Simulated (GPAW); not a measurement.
Runs of GPAW 26.7.0 on CuO. The structure is tetragonal, space group P4/nmm (No. 129). The conventional cell has a = 3.175 Å, b = 3.175 Å, c = 4.650 Å, α = 90.00°, β = 90.00°, γ = 90.00°. Cu (site symmetry -4m2) is surrounded by 4 O at 2.02 Å and 4 Cu at 2.25 Å. O (site symmetry 4mm) has 4 Cu at 2.02 Å as nearest neighbours. The cell was built by a generator and needn't be a form met in nature.

```tsv
potentials or basis	cutoff (eV)	data set	gap on the mesh (eV)	pressure (GPa)	largest force (eV/Å)
GPAW PAW data sets (gpaw-data 1.2.1), pw	800	-	none	18.6	0.66
SG15 ONCV 1.2, pw	1100	-	none	16.8	0.90
PAW data sets generated in the run's folder for this functional, pw	800	-	none	18.6	0.66
JTH PAW 2.0, PBE, pw	800	Cu jth, O jth	none	16.6	(a)
```

Alike in all rows: task single point; level PBE; no spin polarisation; cell as given; k mesh 8 × 8 × 6; smearing fermi-dirac 0.05 eV.

Estimate the missing entries.

(a) 0.86.

Caveats: the run has no spin polarisation; semilocal functionals often make such compounds metallic where correlation or magnetic order opens a gap, which also shifts bond lengths; the program truncates these outside data sets (some runs).

A k mesh can miss the band edges.

A gap of «none» marks a metal or a gap under the smearing width.

Not every run made on this cell is shown here.

Run times: 4 timed runs behind this (PBE single point; inputs of 4 atoms) took 91 s to 2.5 min of wall time each, on one thread of Arm Neoverse V2. The hosts were shared, so the times are rough.
